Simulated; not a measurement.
The calculation used an electronic-structure code, DFT PBE, scalar-relativistic, plane waves, PAW. Cutoff 420 eV, Γ-centred 8×8×2 mesh (12-atom cell), Gaussian smearing of 0.02 eV, no spin polarisation.

The zero of energy is the elements' standard structures at the same level; no fitted shifts are applied.

Task: Propose a candidate for a tetragonal semiconductor with formula MgCd₅S₆, with a gap near 1.3 eV, a formation energy near −0.79 eV/atom and about 26 Å³ per atom, in a cell of 12 atoms. Its symmetry should be P-4m2 (No. 115).

Result: MgCd₅S₆, space group P-4m2 (No. 115). Mg has 4 S at 2.48 Å; around Cd on a site of symmetry 2mm lie 4 S at 2.56–2.57 Å; around Cd on a second site of symmetry 2mm lie 4 S at 2.56 Å; S on its first site has 2 Mg at 2.48 Å and 2 Cd at 2.57 Å; 3 more sites not described.

```
Mg Cd S
1.0
     4.16801    0.00000    0.00000
     0.00000    4.16801    0.00000
     0.00000    0.00000   17.62007
Mg Cd S
1 5 6
Direct
  0.50000 0.50000 0.00000
  0.00000 0.00000 0.83891
  0.00000 0.00000 0.16109
  0.50000 0.50000 0.33055
  0.00000 0.00000 0.50000
  0.50000 0.50000 0.66945
  0.50000 0.00000 0.07610
  0.00000 0.50000 0.24585
  0.50000 0.00000 0.41528
  0.00000 0.50000 0.58472
  0.50000 0.00000 0.75415
  0.00000 0.50000 0.92390
```

* Volume per atom: 25.51 Å³
* Density: 4.22 g/cm³
* Formation energy: −0.786 eV/atom
* Gap on the 8×8×2 mesh of the 12-atom cell: 1.30 eV

It was reached by relaxing an invented guess, and it needn't be the stable form of this composition. The answer needn't be unique; the calculation gave this one.

Kohn–Sham gaps at this level usually fall short of measured ones. The reference form of S is held partly by dispersion forces, which this level lacks. Symmetry constrained the relaxation, so the result can be a saddle point.

Wall time of the runs with 12 atoms in the input, where recorded: PBE single point, 14 s; PBE cell relaxation (2 runs), 50 s to 5.5 min each. They ran on one thread of Intel Xeon Platinum 8259CL (Skylake/Cascade Lake). Launch command: `dft run input.yaml --threads 1 --pin off --max-ram 2560MiB --backend cpu --events-out ev --progress --plain --runs-dir out`. This isn't a like-for-like benchmark. The hosts were shared with other jobs. The program was a development build.
